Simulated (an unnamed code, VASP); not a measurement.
# InO2 in VASP and in the unnamed code

Contents of INCAR:

```
PREC     = Accurate       # precision mode
ENCUT    = 520            # plane-wave cutoff, eV
EDIFF    = 1E-6           # SCF threshold, eV
ISMEAR   = 0              # smearing method
SIGMA    = 0.1            # smearing width, eV
LREAL    = F              # projectors in reciprocal space
LASPH    = T              # aspherical terms in the spheres
NELM     = 100            # most SCF steps
ALGO     = Normal         # electronic algorithm
ISIF     = 2              # what is computed and relaxed
LWAVE    = F              # write WAVECAR
LCHARG   = T              # write CHGCAR
GGA      = PE             # functional
LELF     = T              # ELF
LVHAR    = T            
NBANDS   = 20             # bands
```

Contents of KPOINTS:

```
regular mesh
0
Gamma
  6 6 4
```

File POSCAR:

```
InO2
1.0
    3.3310037900      0.0000000000      0.0000000000
   -1.6655018900      2.8847339000      0.0000000000
    0.0000000000      0.0000000000      4.3977168400
In O
1 2
Direct
    0.0000000000      0.0000000000      0.1322835400
    0.0000000000      0.0000000000      0.6404785100
    0.6666666700      0.3333333300      0.9879612000
```

Input for the unnamed code:

```yaml
crystal:
  lattice:
    - [3.33100379, 0.0, 0.0]
    - [-1.66550189, 2.8847339, 0.0]
    - [0.0, 0.0, 4.39771684]
  atoms:
    - { symbol: In, position: [0.0, 0.0, 0.13228354] }
    - { symbol: O, position: [0.0, 0.0, 0.64047851] }
    - { symbol: O, position: [0.66666667, 0.33333333, 0.9879612] }
basis:
  ecutwfc: 420
kpoints:
  mp_grid: { grid: [6, 6, 4] }
hamiltonian:
  xc: pbe
scf:
  occupations: { method: gaussian, width: 0.1 }
  lower_state_search: "off"
output:
  forces: true
  stress: true
  eigenvalues: true
```

Alike in both runs: task single point; functional PBE; k mesh 6 × 6 × 4; occupations gaussian, width 0.1 eV; no spin polarisation.

|  | VASP | unnamed code |
| --- | --- | --- |
| version | VASP 6.6.1 | unnamed code |
| potentials or method | VASP PAW PBE potentials, release 64 (In_d, O) | scalar-relativistic, plane waves, PAW |
| plane-wave cutoff (eV) | 520 | 420 |
| valence electrons in the cell | 25 | 25 |

|  | VASP | unnamed code | unnamed code less VASP |
| --- | --- | --- | --- |
| gap on the k mesh at the Fermi level (eV) | none | none | - |
| pressure (GPa) | 15.9 | 15.4 | -0.46 |
| largest component of the traceless stress (GPa) | 19.82 | 19.71 | -0.113 |
| rms of the force components (eV/Å) | 1.171 | 1.156 | -0.0147 |

Atom by atom the forces differ by 0.027 eV/Å (rms over components). A gap of «none» marks a metal or a gap that the smearing closes.

Caveats: the k mesh is coarse (spacing up to 0.36 Å⁻¹), so the values aren't converged; so large a pressure means that the cell lies far from this level's equilibrium, or that cutoff or potentials fall short (VASP); an odd number of electrons without spin polarisation forces a metal; a magnetic or distorted state may lie lower.

Time and hardware:

|  | VASP | unnamed code |
| --- | --- | --- |
| wall time | not given | 1.3 s |
| run on | 1 core | 1 thread |
| processor | Intel Xeon 6975P-C | Intel Xeon 6975P-C (Granite Rapids) |
| launch command | `mpirun -np 1 vasp_std > vasp.out` | `dft run input.yaml --threads 1 --pin off --max-ram 2560MiB --backend cpu --events-out ev --progress --plain --runs-dir out` |

Each time is that of a single run on a shared host, so it is rough. A run may also have computed things that aren't shown. The unnamed code was a development build. These times show the scale of the cost.
